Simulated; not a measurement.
The elements of this relaxed trial crystal are hidden behind letters.

```
lattice vectors (Å)
   3.3214    0.0000    0.0000
   0.0000    9.5681    0.0000
   0.0000    0.0000    4.8428
fractional positions
X 0.5000 0.3231 0.8441
X 0.5000 0.6769 0.8441
X 0.5000 0.0000 0.8362
X 0.0000 0.1769 0.1559
X 0.0000 0.5000 0.1638
X 0.0000 0.8231 0.1559
Z 0.5000 0.3328 0.3335
Z 0.5000 0.6672 0.3335
Z 0.0000 0.1672 0.6665
Z 0.0000 0.8328 0.6665
Q 0.5000 0.0000 0.3362
Q 0.0000 0.5000 0.6638
```

Theory: DFT PBE, scalar-relativistic, plane waves, PAW. The final run on the 12-atom cell used 420 eV, a Γ-centred 12×4×8 mesh, 0.10 eV smearing and no spin polarisation.

* Space group: Pmmn (No. 59)
* Conventional cell: a = 3.321 Å, b = 9.568 Å, c = 4.843 Å
* Volume per atom: 12.82 Å³
* Density: 8.56 g/cm³
* Energy over the elements: −0.47 eV/atom
* Gap on the 12×4×8 mesh of the 12-atom cell: 0 eV (a metal)

Energies are uncorrected and count from the elements' standard states at the same level.

Problem. X is a p-block element of period 3, Z is a d-block element of period 4 and Q is a d-block element of period 6. Which elements are they?

Solution. X = Si, Z = Ni, Q = Pt, so the formula is Si3Ni2Pt. Density times volume gives a mean mass of 8.56 × 12.82/1.6605 = 66.1 u per atom, and this set has 66.1 u. Si on a site of symmetry m has 4 Ni at 2.37–2.47 Å, 2 Pt at 2.53 Å, 2 Si at 2.64 Å and 2 Si at 2.83 Å; around Ni lie 6 Si at 2.37–2.47 Å, 2 Ni at 2.80 Å and 2 Pt at 2.81 Å; Pt has 6 Si at 2.42–2.53 Å and 4 Ni at 2.81 Å; 1 more site not described. Other sets within the hints have nearly the same mass, so mass alone doesn't settle it; this one was computed.

These runs have no spin–orbit coupling, which can matter for Pt. Trial moments died out on the coarse mesh, so the last step has no spin; another magnetic start might hold. A later test with randomly moved atoms came back to the same energy, though modes that don't fit the test's cell weren't probed.

Wall-clock times with 12 atoms in the input, where recorded: PBE single point, 20 s; PBE cell relaxation (2 runs), 88 s to 2.3 min each. They ran on 4 threads of Intel Xeon Platinum 8488C (Sapphire Rapids). Launch command: `dft run input.yaml --threads 4 --pin off --max-ram 8192MiB --backend cpu --events-out ev --progress --plain --runs-dir out`. This isn't a like-for-like benchmark. The hosts were shared, so the times are rough. The program was a development build.
